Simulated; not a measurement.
# Th3Si2 (U3Si2 type): a single-point run

The task is a single-point run on Th3Si2 (U3Si2 type). The structure is shown as the input types it.

Method: Kohn-Sham DFT, with the functional, basis and potentials that each input names (as first typed).

2 further runs of the same task are left out: 2 that didn't finish.

### Step 1. The system as given

Symmetry: P4/mbm, No. 127, tetragonal system. Conventional cell: a = 7.851 Å, b = 7.851 Å, c = 4.151 Å, α = 90.00°, β = 90.00°, γ = 90.00°. Th (site symmetry 4/m) is surrounded by 4 Si at 3.17 Å and 8 Th at 3.55 Å. Th (site symmetry m2m) has 6 Si at 3.09 to 3.15 Å and 4 Th at 3.55 Å as nearest neighbours. Si (site symmetry m2m) is surrounded by 1 Si at 2.51 Å and 8 Th at 3.09 to 3.17 Å.

Coordinates:

```xyz
10
Lattice="7.8510 0.0000 0.0000 0.0000 7.8510 0.0000 0.0000 0.0000 4.1507" Properties=species:S:1:pos:R:3 pbc="T T T"
Th    0.0000    0.0000    0.0000
Th    3.9255    3.9255    0.0000
Th    1.4204    5.3459    2.0754
Th    5.3459    6.4306    2.0754
Th    2.5051    1.4204    2.0754
Th    6.4306    2.5051    2.0754
Si    3.0389    6.9644    0.0000
Si    6.9644    4.8121    0.0000
Si    0.8866    3.0389    0.0000
Si    4.8121    0.8866    0.0000
```

### Step 2. Input and run

input.yaml

```yaml
crystal:
  lattice:
    - [7.8510337356, 0.0, 0.0]
    - [0.0, 7.8510337356, 0.0]
    - [0.0, 0.0, 4.1507071592]
  atoms:
    - { symbol: Th, position: [0.0, 0.0, 0.0] }
    - { symbol: Th, position: [0.5, 0.5, 0.0] }
    - { symbol: Th, position: [0.1809218219, 0.6809218219, 0.5] }
    - { symbol: Th, position: [0.6809218219, 0.8190781781, 0.5] }
    - { symbol: Th, position: [0.3190781781, 0.1809218219, 0.5] }
    - { symbol: Th, position: [0.8190781781, 0.3190781781, 0.5] }
    - { symbol: Si, position: [0.3870697007, 0.8870697007, 0.0] }
    - { symbol: Si, position: [0.8870697007, 0.6129302993, 0.0] }
    - { symbol: Si, position: [0.1129302993, 0.3870697007, 0.0] }
    - { symbol: Si, position: [0.6129302993, 0.1129302993, 0.0] }
basis:
  ecutwfc: 420
  ecutrho_ratio: 4
kpoints:
  mp_grid: { grid: [4, 4, 6] }
hamiltonian:
  xc: pbe
  hubbard: { sites: [{ species: Th, l: f, u_eff: 20.0 }] }
scf:
  occupations: { method: gaussian, width: 0.05 }
  max_iter: 75
output:
  forces: true
  stress: true
```

The run is started by

```sh
dft run input.yaml --threads 4 --pin off --max-ram 6144MiB --backend cpu --events-out ev --progress --plain --runs-dir out
```

What happens when this is run?

The run converged and reported no error, with warnings (filled band counts differ across k points). Convergence says nothing about whether the input makes sense.

Look at the input: hamiltonian.hubbard.sites is [{species: Th, l: f, u_eff: 20.0}]. The Hubbard parameter is far from any physical value.

To check: delete hamiltonian.hubbard.sites.

Run times: of two timed runs behind this (inputs of 10 atoms), the shorter took 11 s of wall time and the longer 52 s, on 4 threads (processor not recorded). Of these: PBE single point, 52 s. The program was a development build.
